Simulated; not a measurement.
**What a trial cell of Ca2C relaxes into**

Computed with DFT PBE, scalar-relativistic, plane waves, PAW. Cutoff 420 eV, Γ-centred k mesh, Gaussian smearing, no spin polarisation in the final step.

The start puts Ca2C on the 2H molybdenite structure type (P6_3/mmc, No. 194), with C in place of Mo, Ca in place of S, at a guessed volume.

```yaml
crystal:
  lattice:
    - [3.29256, 0.00000, 0.00000]
    - [-1.64628, 2.85144, 0.00000]
    - [0.00000, 0.00000, 12.80671]
  atoms:
    - { symbol: Ca, position: [0.33333, 0.66667, 0.62750] }
    - { symbol: Ca, position: [0.66667, 0.33333, 0.12750] }
    - { symbol: Ca, position: [0.33333, 0.66667, 0.87250] }
    - { symbol: Ca, position: [0.66667, 0.33333, 0.37250] }
    - { symbol: C, position: [0.33333, 0.66667, 0.25000] }
    - { symbol: C, position: [0.66667, 0.33333, 0.75000] }
```

Cell and atoms relax at zero pressure; the relaxation can't lower the symmetry of the start. After a coarse first stage the cell is made exact in the group found at 0.06 Å.

Energies over the elements count from the elements' standard structures at the same level, with no empirical corrections.

(1) What does it relax into?

(2) What are its volume, energy, density and gap?

## Answers

(1) It keeps P6_3/mmc (No. 194). The result has the 2H molybdenite structure. Conventional cell: a = 3.656 Å, c = 13.409 Å. Around Ca lie 3 C at 2.55 Å and 1 Ca at 2.87 Å; C has 6 Ca at 2.55 Å.

Space group P6_3/mmc (No. 194). a = 3.656 Å, b = 3.656 Å, c = 13.409 Å, α = 90.00°, β = 90.00°, γ = 120.00°
```tsv
atom	site	symmetry	x	y	z
Ca	4f	3m.	0.3333	0.6667	0.6430
C	2c	-6m2	0.3333	0.6667	0.2500
```

(2) The volume per atom is 25.87 Å³, the density is 1.97 g/cm³ and the energy over the elements is 0.57 eV/atom. The gap on the 12×12×4 mesh is 0 eV (a metal).

The final run used a 12×12×4 mesh on its 6-atom cell and 0.10 eV smearing. The k mesh leaves about 4 meV/atom of noise in metals. A later test with randomly moved atoms lowered the energy by 10 meV/atom on a coarse mesh, so it isn't stable against such moves and is likely a saddle point held by symmetry.

Cost: 6 runs of about 6 core-minutes in all, on Intel Xeon 6975P-C (Granite Rapids) (shared hosts).